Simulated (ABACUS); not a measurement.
Wanted: the native input for an ABACUS 3.10.1 run.

```yaml
Task: single point
Functional: LDA
Potentials_or_basis: PseudoDojo NC SR 0.4.1 LDA standard
Cutoff: 1361 eV
Density_cutoff: 5442 eV
Basis: DZP LCAO (the cutoffs set its grid)
k_mesh: 4 × 4 × 4
Occupations: fermi-dirac, width 0.05 eV
Spin: no spin polarisation
Hubbard_terms: Ti d U = 8 eV
Radial_cutoff_of_the_potentials_pseudo_rcut: 7 bohr
Orbital_files: Ti Ti_confined-atom_7au_3s2p2d1f.orb, As As_confined-atom_7au_2s2p2d.orb
SCF_threshold_on_the_density: 1e-06
Max_SCF_steps: 120
Eigensolver: genelpa
Mixing: broyden
Mixing_share: 0.2
Symmetry_key: -1
Threshold_to_restart_the_mixing: 0.0005
Hubbard_projectors: numerical atomic orbitals
```

The system is TiAs.

```
Ti As
1.0
     3.58633    0.00000    0.00000
     0.00000    3.58633    0.00000
     0.00000    0.00000    2.80932
Ti As
1 1
Direct
  0.00000 0.00000 0.00000
  0.50000 0.50000 0.00000
```

The cell was built by a generator and needn't be a form met in nature.

These files were run (other wordings do the same):

INPUT

```
INPUT_PARAMETERS
suffix              TiAs
calculation         scf
basis_type          lcao
pseudo_dir          ./
orbital_dir         ./
symmetry            -1
dft_functional      pz
ecutwfc             100
pseudo_rcut         7
nspin               1
nbands              24
ks_solver           genelpa
smearing_method     fd
smearing_sigma      0.00367493
scf_thr             1e-06
scf_nmax            120
mixing_type         broyden
mixing_beta         0.2
cal_force           1
cal_stress          1
dft_plus_u          1
orbital_corr        2 -1
hubbard_u           8 0
mixing_restart      0.0005
mixing_dmr          1
out_mul             1
out_chg             1
```

STRU

```
ATOMIC_SPECIES
Ti 47.8670 Ti.upf
As 74.9216 As.upf

NUMERICAL_ORBITAL
Ti_confined-atom_7au_3s2p2d1f.orb
As_confined-atom_7au_2s2p2d.orb

LATTICE_CONSTANT
1.8897261246

LATTICE_VECTORS
3.5863300000 0.0000000000 0.0000000000
0.0000000000 3.5863300000 0.0000000000
0.0000000000 0.0000000000 2.8093200000

ATOMIC_POSITIONS
Direct

Ti
0.0
1
0.0000000000 0.0000000000 0.0000000000 1 1 1

As
0.0
1
0.5000000000 0.5000000000 0.0000000000 1 1 1
```

KPT

```
K_POINTS
0
Gamma
4 4 4 0 0 0
```

Potentials or basis: PseudoDojo NC SR 0.4.1 LDA standard, DZP LCAO (the cutoffs set its grid).

The run is started by

```sh
$ OMP_NUM_THREADS=1 mpirun -np 4 abacus > log
```

Results of the run:

```yaml
Pressure: 11.4 GPa
Band_gap_on_the_k_mesh: none (metal or under the smearing width)
Mulliken_charges: Ti +0.33; As -0.33 e
```

Caveat: the k mesh is coarse (spacing up to 0.56 Å⁻¹), so the values aren't converged; the atomic orbitals were generated for these runs and aren't a published set; Mulliken charges move with the basis; the basis of atomic orbitals isn't converged, which shifts pressures, moduli and gaps; U without spin polarisation on a metal has little footing; the U is typed as a test and isn't derived for this compound.

Wall time 11 s on 4 MPI ranks on Intel(R) Xeon(R) 6975P-C (Granite Rapids), on a shared host, peak memory 0.48 GiB a rank.
